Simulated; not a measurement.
The system is TlS.

```
CELL_PARAMETERS angstrom
0.00000 2.92866 2.92866
2.92866 0.00000 2.92866
2.92866 2.92866 0.00000
ATOMIC_POSITIONS crystal
Tl 0.00000 0.00000 0.00000
S 0.50000 0.50000 0.50000
```

The cell was built by a generator and needn't be a form met in nature.

Base run:

```yaml
Program: an electronic-structure code
Functional: LDA
Potentials_or_basis: built-in PAW
Cutoff: 420 eV
Density_cutoff: 1680 eV
k_mesh: 6 × 6 × 6
Occupations: fermi-dirac, width 0.05 eV
Spin: spin-orbit coupling, no magnetisation
```

Its results: band gap on the k mesh none (metal or under the smearing width); pressure -5.4 GPa.

Q: The run is repeated on the same cell with these changes: spin from spin-orbit coupling, no magnetisation to no spin polarisation; potential files from those of the base run to others of the same set. What comes out?

A: Band gap on the k mesh none (metal or under the smearing width); pressure -4.9 GPa.

Caveats: the PAW data sets come from PBE, with cores solved anew for the run's functional, which leaves a small shift of forces and pressure.

Not every run made on this cell is shown here.

Wall times with 2 atoms in the input: LDA band structure, 2 s; LDA band structure with spin-orbit coupling, 10 s. They ran on 2 threads of Arm Neoverse V2. Each time covers all that its run computed. The hosts were shared, so the times are rough. The program was a development build.
